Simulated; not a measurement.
An input:

```yaml
crystal:
  lattice:
    - [2.9452197828, 0.0, 0.0]
    - [-1.4726098914, 2.5506351517, 0.0]
    - [0.0, 0.0, 9.8613586308]
  atoms:
    - { symbol: Au, position: [0.0, 0.0, 0.0] }
    - { symbol: Au, position: [0.0, 0.0, 0.5] }
    - { symbol: Au, position: [0.3333333333, 0.6666666667, 0.25] }
    - { symbol: Au, position: [0.6666666667, 0.3333333333, 0.75] }
hamiltonian:
  xc: rpbe
  pseudopotentials:
    kind: paw
    paw:
      Au: "pseudopotentials/Au.paw"
basis:
  ecutwfc: 420
  fft_grid_basis: typed
kpoints:
  mp_grid: { grid: [16, 16, 5], shift: [0, 0, 0] }
magnetization:
  spin_polarized: false
scf:
  occupations: { method: fermi_dirac, width: 0.1 }
output:
  write_density: true
  write_potential: true
  elf: true
  volumetric_format: npy
```

Terminal output

```
Engine: dft, aarch64-unknown-linux-gnu
Pseudopotentials: kind: paw
Pseudopotential: Au, paw, valence charge 19, recommended cutoff 420 eV (normal) 
Functional definition: RPBE
  parameter kappa = 0.804
  parameter beta = 0.06672455060314922
  exchange = rpbe_x(kappa = kappa, mu = beta*pi^2/3)
  correlation = pbe_c(beta = beta)
Crystal: 4 atoms, lattice volume = 74.080 Å³
Basis set: ecut = 420 eV, 1413 PW (Γ)
Bands: 46, of which v1, the nominal top of the filled ones, is band 38 counted from 1 (37 counted from 0)
Symmetry: 24 space group operations
Space group: P63/mmc (ITA 194), of the structure as read, at distance tolerance 4.2e-5 Å
k-points: 90 of 1280
Non-local potential: Au, projectors of the file, l = 0: 3, l = 1: 2, l = 2: 2, l = 3: 1
PAW form: soft (Blöchl's): semilocal exchange-correlation on the pseudo side does not see the compensation charge
PAW frozen core: Au, regenerated for the run's functional, and the local potential with it (the file was generated under x = pbe(κ = 0.804, μ = 0.2195149727645171), c = pbe(β = 0.06672455060314922))
PAW one-centre angular grid: Au, 590 points (default); XC on 64 Gauss nodes
Initial density: superposition of atomic densities (neutral atoms: chi_scale 0, normalization atom), corrected by the library's trained network
Initial wavefunctions: pseudopotential atomic-orbital guess
Functional: x = rpbe, c = pbe(β = 0.06672455060314922)
SCF iter   1: F=—  HF=-52653.921562 eV  |F-HF|=—  |Δ(HF+E_count)|=         —  Δρ=3.98e-3  dr2=1.06e-2  ethr=1.77e-3  ⟨swp⟩=6.1  Hψ=13749  notcnv=0  defer=73
SCF iter   2: F=—  HF=-52653.922279 eV  |F-HF|=—  |Δ(HF+E_count)|=   7.17e-4  Δρ=1.73e-3  dr2=1.72e-3  ethr=1.39e-5  ⟨swp⟩=2.2  Hψ=6585  notcnv=0  defer=79
SCF iter   3: F=—  HF=-52653.922344 eV  |F-HF|=—  |Δ(HF+E_count)|=   6.55e-5  Δρ=4.17e-4  dr2=5.13e-5  ethr=2.26e-6  ⟨swp⟩=2.1  Hψ=5860  notcnv=0  defer=79
SCF iter   4: F=—  HF=-52653.922401 eV  |F-HF|=—  |Δ(HF+E_count)|=   5.71e-5  Δρ=5.48e-5  dr2=1.49e-6  ethr=6.75e-8  ⟨swp⟩=2.0  Hψ=7361  notcnv=0  defer=79
SCF iter   5: F=—  HF=-52653.922402 eV  |F-HF|=—  |Δ(HF+E_count)|=   5.21e-7  Δρ=1.39e-5  dr2=1.83e-7  ethr=1.97e-9  ⟨swp⟩=2.3  Hψ=6210  notcnv=0  defer=79
SCF iter   6: F=-52653.922402 eV  HF=-52653.922402 eV  |F-HF|=2.25e-9  |Δ(HF+E_count)|=   4.11e-8  Δρ=5.99e-6  dr2=2.48e-8  ethr=1.32e-10  ⟨swp⟩=6.8  Hψ=11489  notcnv=0
SCF 1 converged in 6 iterations: F = -52653.922402 eV  dr2 = 2.48e-8
SCF converged after 6 iterations
Free energy (F): -52653.922402 eV
Harris-Foulkes:  -52653.922402 eV  (|F-HF|=2.25e-9)
Internal energy: -52653.878814 eV  (E = F + TS)
E sigma→0 (E₀):  -52653.900608 eV
Entropy (-TS):   -0.043588 eV (-10.897 meV/atom)
Fermi energy:    18.525969 eV
--- Per-component energies (eV) ---
  E_band       = -960.265748
  E_kinetic    = 2415.522409
  E_local      = -7314.104865  (includes V_loc(G=0)·N_el)
  E_nonlocal   = 295.427143
  E_hartree    = 3092.338991
  E_xc         = -910.759871
  E_vxc        = -1097.355907  (∫ρ·V_xc dr)
  E_paw        = -38883.674912  (= ΣΔE_a)
  E_vpaw       = -1444.433777  (= ΣTr[D̂ρ^β])
  E_aug_tail   = 0.005672  (compensation charges beyond the density's cutoff)
  E_ewald      = -11348.444564
  E_core_change = -0.188818  (= ΣΔE_core)
  E_smearing   = -0.043588  (= −TS)
  E_closure    = 0.000000  (closes the sum)
  Σ components = -52653.922402   (vs F -52653.922402, Δ=0.00e0)
--- Band table (eV; the first three rows and the last of 90) ---
  k-point 0: bands = ["-86.5808", "-86.5793", "-86.5734", "-86.5720", "-38.1262", "-38.0573", "-38.0524", "-38.0075", "-38.0075", "-37.9998", "-37.9998", "-37.9935", "-37.9935", "-37.9858", "-37.9858", "-37.9829", "9.5592", "11.1542", "11.1591", "11.8864", "14.1357", "14.1451", "14.1529", "14.2695", "14.2695", "14.2950", "14.2950", "14.5004", "14.5004", "14.5512", "14.5512", "15.3786", "15.3786", "15.7886", "15.7886", "16.0183", "16.0183", "16.5131", "16.5131", "17.8199", "20.9086", "28.6714", "28.7216", "32.9560", "32.9765", "33.9474"]
  k-point 1: bands = ["-86.5807", "-86.5795", "-86.5733", "-86.5721", "-38.1227", "-38.0771", "-38.0326", "-38.0070", "-38.0070", "-38.0012", "-38.0012", "-37.9922", "-37.9922", "-37.9864", "-37.9863", "-37.9863", "9.6368", "10.6808", "11.5423", "11.8820", "14.0188", "14.1173", "14.2843", "14.2843", "14.3112", "14.3112", "14.4788", "14.4788", "14.5270", "14.5270", "14.5291", "15.4131", "15.4131", "15.7230", "15.7230", "16.0988", "16.0988", "16.4780", "16.4780", "17.2328", "21.6477", "26.7942", "30.5053", "33.0193", "33.0620", "33.6233"]
  k-point 2: bands = ["-86.5803", "-86.5799", "-86.5729", "-86.5724", "-38.1126", "-38.0969", "-38.0126", "-38.0056", "-38.0056", "-38.0035", "-38.0035", "-37.9967", "-37.9898", "-37.9898", "-37.9877", "-37.9877", "9.8646", "10.2253", "11.7650", "11.8558", "14.0211", "14.0705", "14.3217", "14.3217", "14.3415", "14.3415", "14.4433", "14.4433", "14.4717", "14.4717", "15.2284", "15.5004", "15.5004", "15.6113", "15.6113", "16.1892", "16.2430", "16.2430", "16.3807", "16.3807", "23.1554", "24.9186", "31.9923", "32.9484", "33.1976", "33.2250"]
  k-point 89: bands = ["-86.5728", "-86.5728", "-86.5670", "-86.5670", "-38.1128", "-38.1117", "-38.1047", "-38.0985", "-38.0907", "-38.0895", "-38.0761", "-38.0743", "-38.0326", "-38.0269", "-38.0221", "-38.0211", "13.0223", "13.0486", "13.2198", "13.3013", "13.5934", "13.6222", "13.7828", "13.8521", "14.2612", "14.3312", "14.3375", "14.4063", "15.1000", "15.1146", "15.5426", "15.5826", "16.2561", "16.3601", "16.5260", "16.5286", "20.5656", "20.9255", "21.5604", "21.7651", "22.7421", "22.9911", "24.0651", "25.0338", "25.6954", "26.2278"]
```

Timing: the run behind this (4 atoms in its input) needed 7 s on 2 threads (processor not recorded). The program was a development build.
